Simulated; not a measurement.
Level of theory: DFT PBE, scalar-relativistic, plane waves, PAW. All cells share a 420 eV cutoff and Γ-centred k meshes spaced at most about 0.3 Å⁻¹ (2π included). No spin polarisation.

These are static total energies at zero pressure.

Two forms of Zn₂CdSe₃ were relaxed alike.

A.

```
Zn Cd Se
1.0
     4.14642    0.00000    0.00000
    -2.07321    3.59090    0.00000
     0.00000    0.00000   20.59477
Zn Cd Se
4 2 6
Cartesian
  0.0000 0.0000 3.1997
  0.0000 0.0000 17.2421
  2.0732 1.1970 13.9624
  2.0732 1.1970 20.5225
  0.0000 0.0000 10.5008
  2.0732 1.1970 6.7546
  0.0000 0.0000 5.6789
  0.0000 0.0000 13.1720
  0.0000 0.0000 19.7314
  2.0732 1.1970 2.4169
  2.0732 1.1970 9.4165
  2.0732 1.1970 16.4522
```

B.

```
Zn Cd Se
1.0
    -2.07245    6.24067    2.95097
     2.07245   -6.24067    2.95097
     2.07245    6.24067   -2.95097
Zn Cd Se
2 1 3
Direct
  0.66936 0.99989 0.66947
  0.33042 0.99989 0.33053
  0.99759 0.99759 0.00000
  0.56107 0.73640 0.82466
  0.91174 0.73640 0.17534
  0.27982 0.77982 0.50000
```

Question: Which form is favoured at zero pressure, and by what margin per atom?

Answer: B is lower, by 17 meV/atom. A has Zn and Cd ordered on wurtzite sites, space group P3m1 (No. 156), 25.6 Å³/atom and a gap of 0.67 eV on its mesh; B has Zn and Cd ordered on zinc blende sites, space group Imm2 (No. 44), 25.4 Å³/atom and a gap of 0.83 eV. In A, around Zn on its first site lie 4 Se at 2.48–2.52 Å; around Cd on its first site lie 4 Se at 2.63–2.67 Å; Se on its first site is surrounded by 1 Zn at 2.48 Å and 3 Cd at 2.62 Å; 9 more sites not described. In B, around Zn lie 4 Se at 2.48–2.50 Å; around Cd lie 4 Se at 2.66–2.68 Å; Se on a site of symmetry m is surrounded by 3 Zn at 2.48–2.50 Å and 1 Cd at 2.68 Å; 1 more site not described. Both come from invented guesses.

Kohn–Sham gaps at this level usually fall short of measured ones. Cells relaxed within their symmetry can be saddle points.
